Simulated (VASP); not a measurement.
# ZrO2 (Fm-3m) in VASP: further runs

The runs below take ZrO2 through relaxation of cell and atoms, electrostatic potential, with LDA.

Everything below comes from runs of VASP 6.6.1. Logs are shortened: lines on timing, memory, paths and dates and some standing lists are left out, and cuts for length are marked.

### Step 1. Starting point

It takes space group Fm-3m (No. 225, cubic). The conventional cell has a = 5.070 Å, b = 5.070 Å, c = 5.070 Å, α = 90.00°, β = 90.00°, γ = 90.00°. Zr (site symmetry m-3m) is surrounded by 8 O at 2.20 Å. Around O (site symmetry -43m) lie 4 Zr at 2.20 Å.

The cell was built by a generator and needn't be a form met in nature.

### Step 2. Relaxation of cell and atoms, LDA

The input, INCAR:

```
SYSTEM = ZrO2
PREC     = Accurate       ! precision mode
ENCUT    = 600            ! plane-wave cutoff, eV
EDIFF    = 1E-7           ! SCF threshold, eV
ISMEAR   = 0              ! smearing method
SIGMA    = 0.02           ! smearing width, eV
LREAL    = .False.        ! projectors in reciprocal space
LASPH    = .True.         ! aspherical terms in the spheres
NELM     = 120            ! most SCF steps
ALGO     = Fast           ! electronic algorithm
ISIF     = 3              ! what is computed and relaxed
LWAVE    = .False.        ! write WAVECAR
LCHARG   = .False.        ! write CHGCAR
GGA      = CA             ! functional
IBRION   = 2              ! ionic algorithm
NSW      = 40             ! ionic steps
EDIFFG   = -0.005         ! ionic threshold
```

The input, KPOINTS:

```
Automatic mesh
0
Gamma
  10 10 10
  0 0 0
```

The input, POSCAR:

```
ZrO2
1.0
    0.0000000000      2.5350000000      2.5350000000
    2.5350000000      0.0000000000      2.5350000000
    2.5350000000      2.5350000000      0.0000000000
Zr O
1 2
Direct
    0.0000000000      0.0000000000      0.0000000000
    0.2500000000      0.2500000000      0.2500000000
    0.7500000000      0.7500000000      0.7500000000
```

Potentials or basis: VASP PAW LDA potentials, release 64 (Zr_sv, O).

The run is started by

```bash
cat potpaw_LDA.64/Zr_sv/POTCAR potpaw_LDA.64/O/POTCAR > POTCAR
mpirun -np 1 vasp_std > vasp.out
```

OUTCAR:

```text
SYSTEM = ZrO2
   PREC = Accurate
   ENCUT = 600
   EDIFF = 1E-7
   ISMEAR = 0
   LREAL = .False.
   LASPH = .True.
   NELM = 120
   ISIF = 3
   GGA = CA
   IBRION = 2
   NSW = 40
   EDIFFG = -0.005

 ion  position               nearest neighbor table
   1  0.000  0.000  0.000-   3 2.20   3 2.20   3 2.20   2 2.20   3 2.20   2 2.20   2 2.20   2 2.20

   2  0.250  0.250  0.250-   1 2.20   1 2.20   1 2.20   1 2.20
   3  0.750  0.750  0.750-   1 2.20   1 2.20   1 2.20   1 2.20

  LATTYP: Found a face centered cubic cell.
 ALAT       =     5.0700000000

  Lattice vectors:

 A1 = (   0.0000000000,   2.5350000000,   2.5350000000)
 A2 = (   2.5350000000,   0.0000000000,   2.5350000000)
 A3 = (   2.5350000000,   2.5350000000,   0.0000000000)

Analysis of symmetry for initial positions (statically):
=====================================================================
 Subroutine PRICEL returns:
 Original cell was already a primitive cell.

 Routine SETGRP: Setting up the symmetry group for a
 face centered cubic supercell.

 Subroutine GETGRP returns: Found 48 space group operations
 (whereof 48 operations were pure point group operations)
 out of a pool of 48 trial point group operations.

The static configuration has the point symmetry O_h .

Analysis of symmetry for dynamics (positions and initial velocities):
=====================================================================
 Subroutine PRICEL returns:
 Original cell was already a primitive cell.

 Routine SETGRP: Setting up the symmetry group for a
 face centered cubic supercell.

 Subroutine GETGRP returns: Found 48 space group operations
 (whereof 48 operations were pure point group operations)
 out of a pool of 48 trial point group operations.

The dynamic configuration has the point symmetry O_h .

 Subroutine INISYM returns: Found 48 space group operations
 (whereof 48 operations are pure point group operations),
 and found     1 'primitive' translations

----------------------------------------------------------------------------------------

                                     Primitive cell

  volume of cell :      32.5810

  direct lattice vectors                    reciprocal lattice vectors
     0.000000000  2.535000000  2.535000000    -0.197238659  0.197238659  0.197238659
[... 94 lines left out ...]
   ISIF   =      3    stress and relaxation
   ISYM   =      2    0-nonsym 1-usesym 2-fastsym
   POTIM  = 0.5000    time-step for ionic-motion
   TEBEG  =    0.0;   TEEND  =   0.0 temperature during run
   PSTRESS=    0.0 pullay stress
   NELECT =      24.0000    total number of electrons
   NUPDOWN=      -1.0000    fix difference up-down
   EMIN   =  10.00;   EMAX   =-10.00  energy-range for DOS
   EFERMI =   0.00;   METHOD = LEGACY
   ISMEAR =     0;   SIGMA  =   0.02  broadening in eV -4-tet -1-fermi 0-gaus
   EFERMI_NEDOS =   21; number of points for ismear=-14 and -15
   IALGO  =     68    algorithm
   IMIX   =      4    mixing-type and parameters
     AMIX     =   0.40;   BMIX     =  1.00
     AMIX_MAG =   1.60;   BMIX_MAG =  1.00
  volume/ion in A,a.u.               =      10.86        73.29
  Fermi-wavevector in a.u.,A,eV,Ry     =   1.478509  2.793977 29.742181  2.185989
  Thomas-Fermi vector in A             =   2.592781
   LORBIT       =      0    0 simple, 1 ext, 2 COOP (PROOUT), +10 PAW based schemes
   GGA     = CA    functional components
   LHFCALC =     F    Hartree Fock is set to
   AEXX    =    0.0000 exact exchange contribution
   IVDW    =     0    specifies the selected vdW correction
   LEPSILON=     F    determine dielectric tensor
   LRPA    =     F    only Hartree local field effects (RPA)
 conjugate gradient relaxation of ions
 non-spin polarized calculation
 RMM-DIIS sequential band-by-band and
 Gauss-broadening in eV      SIGMA  =   0.02
  energy-cutoff  :      600.00
  volume of cell :       32.58
 maximum number of plane-waves:      1106
 NGX is ok and might be reduce to    30
   NGX = 15   NGY = 15   NGZ = 15

--------------------------------------- Ionic step        1  -------------------------------------------

 number of electron      23.9999996 magnetization

 Free energy of the ion-electron system (eV)
  ---------------------------------------------------
  ext. energy  EPLUGINS =         0.00000000
  ---------------------------------------------------
  free energy    TOTEN  =       -31.36008333 eV

  energy without entropy =      -31.36008333  energy(sigma->0) =      -31.36008333

------------------------ aborting loop because EDIFF is reached ----------------------------------------

  FORCE on cell =-STRESS in cart. coord.  units (eV):
  Direction    XX          YY          ZZ          XY          YZ          ZX
  --------------------------------------------------------------------------------------
  -------------------------------------------------------------------------------------
  Total       -1.2481934     -1.2481934     -1.2481934      0.0000000      0.0000000     -0.0000000
  in kB      -61.3802376    -61.3802376    -61.3802376      0.0000000      0.0000000     -0.0000000
  external PRESSURE =     -61.3802376 kB  Pullay stress =       0.0000000 kB
[... 61 lines left out ...]
--------------------------------------- Ionic step        3  -------------------------------------------

 number of electron      23.9999999 magnetization

 Free energy of the ion-electron system (eV)
  ---------------------------------------------------
  ext. energy  EPLUGINS =         0.00000000
  ---------------------------------------------------
  free energy    TOTEN  =       -31.37512970 eV

  energy without entropy =      -31.37512970  energy(sigma->0) =      -31.37512970

 E-fermi :   7.4725     XC(G=0): -12.4636

 val. band max:        7.3508280940   @ k =   0.5000   0.5000   0.0000
 cond. band min:      10.6753572013   @ k =   0.0000   0.0000   0.0000
 fundamental gap:      3.3245291073
 Fermi energy:         7.4724922640

 k-point     1 :       0.0000    0.0000    0.0000
  band No.  band energies     occupation
      1     -40.2231      2.00000
      2     -18.2139      2.00000
      3     -18.2139      2.00000
      4     -18.2139      2.00000
      5     -10.7456      2.00000
      6      -7.9417      2.00000
[... 433 lines left out ...]
      3     -18.4120      2.00000
      4     -18.3775      2.00000
      5      -9.0623      2.00000
      6      -8.8630      2.00000
[... 8 lines left out ...]
     15      14.5816      0.00000
     16      15.0159      0.00000

 [... further k-points ...]
[... 5 lines left out ...]
  --------------------------------------------------------------------------------------
  -------------------------------------------------------------------------------------
  Total       -0.0127013     -0.0127013     -0.0127013      0.0000000      0.0000000      0.0000000
  in kB       -0.6395467     -0.6395467     -0.6395467      0.0000000      0.0000000      0.0000000
  external PRESSURE =      -0.6395467 kB  Pullay stress =       0.0000000 kB
[... 18 lines left out ...]
  FREE ENERGIE OF THE ION-ELECTRON SYSTEM (eV)
  ---------------------------------------------------
  free  energy   TOTEN  =       -31.3751296993 eV

  energy  without entropy=      -31.3751296993  energy(sigma->0) =      -31.37512970

 reached required accuracy - stopping structural energy minimisation
```

OSZICAR:

```text
N       E                     dE             d eps       ncg     rms          rms(c)
DAV:   1     0.207552676618E+03    0.20755E+03   -0.15824E+04  1512   0.172E+03
DAV:   2    -0.289504977510E+02   -0.23650E+03   -0.23225E+03  1968   0.410E+02
DAV:   3    -0.373280979671E+02   -0.83776E+01   -0.83708E+01  2200   0.787E+01
DAV:   4    -0.375301444910E+02   -0.20205E+00   -0.20200E+00  2144   0.935E+00
[... 63 lines left out ...]
RMM:  14    -0.313751293130E+02   -0.47393E-06   -0.82527E-06  1896   0.171E-02    0.518E-03
RMM:  15    -0.313751297462E+02   -0.43317E-06   -0.30566E-06  1740   0.103E-02    0.590E-03
RMM:  16    -0.313751296420E+02    0.10422E-06   -0.19619E-06  1686   0.811E-03    0.319E-03
RMM:  17    -0.313751296697E+02   -0.27707E-07   -0.11360E-06  1657   0.673E-03    0.836E-04
RMM:  18    -0.313751296993E+02   -0.29622E-07   -0.31607E-07  1197   0.341E-03
   3 F= -.31375130E+02 E0= -.31375130E+02  d E =-.150464E-01
```

It took 3 min on 1 thread of Intel Xeon Platinum 8488C (Sapphire Rapids), shared host; peak memory 0.17 GiB.

What came out:

| Item | Value |
| --- | --- |
| Free energy | -31.3751 eV |
| Relaxed volume | 10.61 Å³/atom |
| Relaxed cell | a = 3.557 Å, b = 3.557 Å, c = 3.557 Å, α = 60.00°, β = 60.00°, γ = 60.00° |
| Space group after relaxing (to 0.05 Å) | Fm-3m (No. 225) |
| Energy gained by relaxing | 5.0 meV/atom |
| Ionic steps | 3 |
| Pressure after relaxing | -0.1 GPa |
| Band gap on the k mesh | 3.32 eV, indirect (least direct gap 3.78 eV) |

The path:
```csv
step,energy change (eV),largest force (eV/Å),pressure (GPa),volume (Å³)
1,0.0000,0.0000,-6.14,32.58
2,0.0225,0.0000,10.79,30.66
3,-0.0150,0.0000,-0.06,31.82
```

Final structure:
```xyz
3
Lattice="0.0000 2.5151 2.5151 2.5151 0.0000 2.5151 2.5151 2.5151 0.0000" Properties=species:S:1:pos:R:3 pbc="T T T"
Zr    0.0000    0.0000    0.0000
O     1.2575    1.2575    1.2575
O     3.7726    3.7726    3.7726
```

A k mesh can miss the band edges. As with any semilocal functional, this LDA gap is likely too small.

### Step 3. Electrostatic potential, LDA

This run uses another cell than the first one, of 10.61 Å³/atom, 0.977 times its volume.

The input, INCAR:

```
SYSTEM = ZrO2
PREC = Accurate
ENCUT = 520
EDIFF = 1E-7
ISMEAR = 0
SIGMA = 0.02
LREAL = .False.
LASPH = .True.
NELM = 60
ALGO = Fast
ISIF = 2
LWAVE = .False.
LCHARG = .True.
GGA = CA
LVHAR = .True.
```

The input, KPOINTS:

```
regular mesh
0
Gamma
  10 10 10
  0 0 0
```

The input, POSCAR:

```
ZrO2                                    
1.0
   -0.0000000000      2.5150841944      2.5150841944
    2.5150841944     -0.0000000000      2.5150841944
    2.5150841944      2.5150841944      0.0000000000
  Zr              O             
     1     2
Direct
     0.0000000000000000    0.0000000000000000    0.0000000000000000
     0.2500000000000000    0.2500000000000000    0.2500000000000000
     0.7500000000000000    0.7500000000000000    0.7500000000000000
```

Potentials or basis: VASP PAW LDA potentials, release 64 (Zr_sv, O).

The run is started by

```bash
cat potpaw_LDA.64/Zr_sv/POTCAR potpaw_LDA.64/O/POTCAR > POTCAR
mpirun -np 1 vasp_std > vasp.out
```

Wall time 63 s (1 thread of Intel Xeon Platinum 8488C (Sapphire Rapids), shared host); peak memory 0.15 GiB.

It converged, with:

| Item | Value |
| --- | --- |
| Free energy | -31.3668 eV |
| Pressure | 0.2 GPa |
| Band gap on the k mesh | 3.32 eV, indirect (least direct gap 3.78 eV) |

Levels at points of the mesh, in eV from the valence-band top:
```tsv
k point	band 10	band 11	band 12	band 13	band 14	band 15
(0.00, 0.00, 0.00)	-0.55	-0.55	-0.55	3.32	3.32	6.65
(0.50, 0.00, 0.00)	-2.53	-1.68	-1.68	4.03	4.03	6.45
(0.50, 0.50, 0.00)	-1.57	-1.57	0.00	3.78	4.84	6.19
```

A k mesh can miss the band edges. Expect the measured gap to be larger: semilocal functionals such as LDA lack the derivative discontinuity.

### Step 4. Relaxation of cell and atoms, LDA

The input, INCAR:

```
PREC = Accurate
ENCUT = 600
EDIFF = 1E-6
ISMEAR = 0
SIGMA = 0.02
LREAL = False
LASPH = True
NELM = 120
ALGO = Fast
ISIF = 3
LWAVE = False
LCHARG = False
GGA = CA
IBRION = 2
NSW = 60
EDIFFG = -0.005
```

The input, KPOINTS:

```
Automatic mesh
0
Gamma
  10 10 10
```

The input, POSCAR:

```
ZrO2
1.0
    0.0000000000      2.5350000000      2.5350000000
    2.5350000000      0.0000000000      2.5350000000
    2.5350000000      2.5350000000      0.0000000000
Zr O
1 2
Direct
    0.0000000000      0.0000000000      0.0000000000
    0.2500000000      0.2500000000      0.2500000000
    0.7500000000      0.7500000000      0.7500000000
```

The run is started by

```bash
cat potpaw_LDA.64/Zr_sv/POTCAR potpaw_LDA.64/O/POTCAR > POTCAR
mpirun -np 1 vasp_std > vasp.out
```

It took 1.8 min on 1 thread of AMD EPYC 9R14 (Zen 4), shared host; peak memory 0.15 GiB.

Results (log left out):

```yaml
Free_energy: -31.3751 eV
Relaxed_volume: 10.61 Å³/atom
Relaxed_cell: a = 3.557 Å, b = 3.557 Å, c = 3.557 Å, α = 60.00°, β = 60.00°, γ = 60.00°
Space_group_after_relaxing_to_0.05_Å: Fm-3m (No. 225)
Energy_gained_by_relaxing: 5.0 meV/atom
Ionic_steps: 3
Pressure_after_relaxing: 0.0 GPa
Band_gap_on_the_k_mesh: 3.33 eV, indirect (least direct gap 3.78 eV)
```

Step by step:
```tsv
step	energy change (eV)	largest force (eV/Å)	pressure (GPa)	volume (Å³)
1	0.0000	0.0000	-6.12	32.58
2	0.0221	0.0000	10.70	30.66
3	-0.0150	0.0000	-0.03	31.82
```

Final structure:
```cif
data_structure
_symmetry_space_group_name_H-M 'P 1'
_symmetry_Int_Tables_number 1
_cell_length_a 3.5569
_cell_length_b 3.5569
_cell_length_c 3.5569
_cell_angle_alpha 60.000
_cell_angle_beta 60.000
_cell_angle_gamma 60.000
_cell_volume 31.82
loop_
_atom_site_label
_atom_site_type_symbol
_atom_site_fract_x
_atom_site_fract_y
_atom_site_fract_z
_atom_site_occupancy
Zr1 Zr 0.00000 0.00000 0.00000 1
O1 O 0.25000 0.25000 0.25000 1
O2 O 0.75000 0.75000 0.75000 1
```

Levels at points of the mesh, in eV from the valence-band top:
| k point | band 10 | band 11 | band 12 | band 13 | band 14 | band 15 |
| --- | --- | --- | --- | --- | --- | --- |
| (0.00, 0.00, 0.00) | -0.55 | -0.55 | -0.55 | 3.33 | 3.33 | 6.69 |
| (0.50, 0.00, 0.00) | -2.53 | -1.68 | -1.68 | 4.03 | 4.03 | 6.45 |
| (0.50, 0.50, 0.00) | -1.57 | -1.57 | 0.00 | 3.78 | 4.84 | 6.19 |
